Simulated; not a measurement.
**Relaxing zinc (diamond)**

Computed with DFT, BLYP, plane waves (420 eV) with PAW, scalar-relativistic. (PAW data from PBE, frozen cores regenerated.)

k-point mesh 10×10×10, Fermi-Dirac smearing 0.1 eV, no spin polarisation. Cell and atoms relax.

Starting structure:

```
Zn
1.0
     0.00000    2.73837    2.73837
     2.73837    0.00000    2.73837
     2.73837    2.73837    0.00000
Zn
2
Cartesian
  0.6846 0.6846 0.6846
  4.7922 4.7922 4.7922
```

Question: What cell does the relaxation end in?

Answer: Fd-3m with a = 6.057 Å; 27.77 Å³ per atom against 20.53 at the start (35.3 %).

Question: How much energy does the relaxation gain?

Answer: 180.9 meV per atom.

Run time: the BLYP relaxation behind this (2 atoms in its input) took 5.3 s of wall time on 2 threads of Intel Xeon 6975P-C (Granite Rapids). The host was shared with other jobs. The program was a development build.
